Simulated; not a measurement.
The cell is WSe2 in the 3R-MoS2-type structure; cell and atoms were relaxed with r2SCAN+rVV10. The symmetry is R3m (No. 160, trigonal); a = 3.302 Å, c = 19.739 Å in the conventional setting, 20.71 Å³ an atom. W has 6 Se at 2.53 Å; Se has 3 W at 2.53 Å.

```
W Se
1.0
     1.65107    0.95325    6.57965
    -1.65107    0.95325    6.57965
     0.00000   -1.90650    6.57965
W Se
1 2
Direct
  0.99998 0.99998 0.99998
  0.41765 0.41765 0.41765
  0.24903 0.24903 0.24903
```

4 runs of the program on this cell differ in the functional (and in the settings that go with it). Levels are in eV from each run's valence top; v1 is the last filled band, c1 the first empty one.

Run A, mean stress -0.9 GPa (compression positive):

| point | v2 | v1 | c1 | c2 |
| --- | --- | --- | --- | --- |
| Γ | -1.45 | -1.19 | 3.90 | 3.90 |
| T | -1.77 | 0.00 | 4.02 | 4.02 |
| H₂ | -3.07 | -0.35 | 2.40 | 3.79 |
| L | -1.66 | -1.42 | 3.42 | 3.68 |
| S₀ | -3.10 | -0.33 | 2.37 | 3.79 |
| F | -1.64 | -1.50 | 3.38 | 3.86 |

Run B, mean stress -4.1 GPa (compression positive):

| point | v2 | v1 | c1 | c2 |
| --- | --- | --- | --- | --- |
| Γ | -1.13 | -1.06 | 2.58 | 2.58 |
| T | -1.55 | 0.00 | 2.68 | 2.68 |
| H₂ | -2.60 | -0.34 | 1.28 | 2.39 |
| L | -1.37 | -1.14 | 2.08 | 2.30 |
| S₀ | -2.63 | -0.33 | 1.25 | 2.40 |
| F | -1.34 | -1.21 | 2.04 | 2.46 |

Run C, mean stress +1.3 GPa (compression positive):

| point | v2 | v1 | c1 | c2 |
| --- | --- | --- | --- | --- |
| Γ | -1.31 | -1.06 | 2.71 | 2.71 |
| T | -1.68 | 0.00 | 2.81 | 2.81 |
| H₂ | -2.80 | -0.36 | 1.39 | 2.63 |
| L | -1.47 | -1.32 | 2.23 | 2.48 |
| S₀ | -2.83 | -0.34 | 1.36 | 2.64 |
| F | -1.52 | -1.32 | 2.19 | 2.64 |

Run D, mean stress -0.9 GPa (compression positive):

| point | v2 | v1 | c1 | c2 |
| --- | --- | --- | --- | --- |
| Γ | -1.42 | -1.15 | 3.22 | 3.22 |
| T | -1.75 | 0.00 | 3.33 | 3.33 |
| H₂ | -3.02 | -0.34 | 1.75 | 3.10 |
| L | -1.62 | -1.40 | 2.73 | 2.98 |
| S₀ | -3.05 | -0.32 | 1.72 | 3.11 |
| F | -1.61 | -1.46 | 2.69 | 3.16 |

Q: Match the runs to LDA, r2SCAN, HSE06, PBE0.

A: A is PBE0, B is LDA, C is r2SCAN, D is HSE06. In order of the gap: LDA 1.00, r2SCAN 1.18, HSE06 1.54, PBE0 2.19 eV.

These are computed values for a spin-unpolarised cell that may be hypothetical; none is a measurement.

No spin-orbit coupling is included; it can move band edges with weight on the heavy atoms by tenths of an eV.

The program warns that its thresholds are loose for a hybrid's stress.

Run times: 7 timed runs behind this (inputs of 3 atoms) took 14 s to 5.5 min of wall time each (median 46 s), on 2 threads of Arm Neoverse V1. Of these: PBE band structure, 14 s; LDA single point, 16 s; r2SCAN single point, 28 s; r2SCAN+rVV10 relaxation, 1.9 min; PBE0 single point, 5.1 min; HSE06 single point, 5.5 min. Launch command: `dft run input.yaml --threads 2 --pin off --max-ram 2211MiB --backend cpu --events-out ev --progress --plain --runs-dir out`. The times give a sense of scale, and aren't a controlled comparison. The hosts were shared, and the program was a development build.
